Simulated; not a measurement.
Forms of InGaN2: one energy to predict

These are results of an electronic-structure code, DFT PBE, scalar-relativistic, plane waves, PAW, not measurements. All cells share a 420 eV cutoff and Γ-centred k meshes spaced at most about 0.3 Å⁻¹ (about 0.25 or finer for metals, 2π included). No spin polarisation.

These are static total energies at zero pressure. Rows are sorted by volume; energies count from the lowest form computed. Coordination counts N atoms around Ga and In (those within 1.25 times the shortest such distance or 1.15 times the sum of covalent radii). The table shows 6 of 9 forms computed.

| row | form | source | atoms | coordination | V (Å³/atom) | gap on mesh (eV) | ΔE (meV/atom) |
| --- | --- | --- | --- | --- | --- | --- | --- |
| 1 | R-3m | invented | 4 | In 6, Ga 6 | 11.4 | 0.45 | 372 |
| 2 | P4/mmm | invented | 4 | In 6, Ga 6 | 11.6 | 0 | 428 |
| 3 | P-3m1 | invented | 4 | In 6, Ga 6 | 11.7 | 0 | 518 |
| 4 | chalcopyrite type, I-42d | invented | 8 | In 4, Ga 4 | 13.7 | 0.32 | 0 |
| 5 | P-4m2 | invented | 4 | In 4, Ga 4 | 13.8 | 0.19 | ? |
| 6 | R3m | invented | 4 | In 4, Ga 4 | 13.9 | 0.11 | 51 |

The cell of row 5:

```yaml
crystal:
  lattice:
    - [3.37700, 0.00000, 0.00000]
    - [0.00000, 3.37700, 0.00000]
    - [0.00000, 0.00000, 4.83900]
  atoms:
    - { symbol: In, position: [0.00000, 0.00000, 0.00000] }
    - { symbol: Ga, position: [0.50000, 0.50000, 0.50000] }
    - { symbol: N, position: [0.50000, 0.00000, 0.27940] }
    - { symbol: N, position: [0.00000, 0.50000, 0.72060] }
```

Question: Estimate the missing energy, and say where the row ranks.

Answer: 25 meV/atom, which puts it above row 4 and below row 6. Counting N atoms around Ga and In, row 5 and the lowest form (row 4) both have In 4, Ga 4. Shaken at random and relaxed again, this cell came back.

An observed structure of this formula, if there is one, may be missing.

Kohn–Sham gaps at this level usually fall short of measured ones. The zero gap of P4/mmm may come from the functional, which often closes small gaps. Cells without such a test can be saddle points. Some types were kept out of the candidates beforehand, so the set may lack a known form.

The main energy divide follows coordination: the three four-coordinate forms lie well below the six-coordinate ones, which start at 372 meV/atom. Tetrahedral surroundings suit the directional, partly covalent sp³ bonding of group 13 nitrides, whereas octahedral packing gains density at the expense of that bonding. Pressure should therefore narrow the gap in enthalpy between the two families.

Among the tetrahedral forms, the spread probably reflects how well each cation order accommodates the longer In–N and shorter Ga–N bonds. In P-4m2, every N has two In and two Ga neighbours, as in chalcopyrite, so its 25 meV/atom penalty can't come from a different mix of neighbours. It more likely arises from the strain of stacking whole In and Ga layers, which chalcopyrite order relieves more easily. In R3m, layering along the polar axis gives N unequal In-rich and Ga-rich surroundings, consistent with its higher energy.

None of this establishes stability against separation into GaN and InN, a known tendency of this alloy driven largely by size mismatch.
